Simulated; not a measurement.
## Two states of NiF₂

```yaml
crystal:
  lattice:
    - [4.78566, 0.00000, 0.00000]
    - [0.00000, 4.78566, 0.00000]
    - [0.00000, 0.00000, 3.14586]
  atoms:
    - { symbol: Ni, position: [0.00000, 0.00000, 0.00000] }
    - { symbol: Ni, position: [0.50000, 0.50000, 0.50000] }
    - { symbol: F, position: [0.30400, 0.30400, 0.00000] }
    - { symbol: F, position: [0.69600, 0.69600, 0.00000] }
    - { symbol: F, position: [0.80400, 0.19600, 0.50000] }
    - { symbol: F, position: [0.19600, 0.80400, 0.50000] }
```

Method: PBE; PAW, plane waves to 420 eV, 5×5×7 Γ-centred mesh, fermi-dirac occupations (width 0.0353 eV), atoms fixed.

State A: Ni1 up, Ni2 up (collinear spin). State B: Ni1 up, Ni2 down (collinear spin).

**Question.** Which state is lower, and how do they differ?

**Answer.** State B is lower by 17.9 meV an atom at zero smearing.

| state | free energy (meV/atom) | largest moment in a small sphere (μB) | net moment (μB/cell) | gap on mesh (eV) | pressure (GPa) | largest force (eV/Å) |
| --- | --- | --- | --- | --- | --- | --- |
| A | 17.9 | 1.69 | 4.00 | 0.78 | -3.8 | 0.08 |
| B | 0.0 | 1.62 | 0.00 | 1.35 | -4.4 | 0.04 |

Origin: a known structure type with other elements, at an estimated volume, so it need not be a known compound. Caveats: gaps of Fe, Co and Ni magnets come out low on these datasets; an odd or shifted mesh can miss the band edges, so this level's true gap may be smaller.

Of two timed runs behind this (inputs of 6 atoms), the shorter took 54 s of wall time and the longer 70 s, on one thread (processor not recorded). The program was a development build.
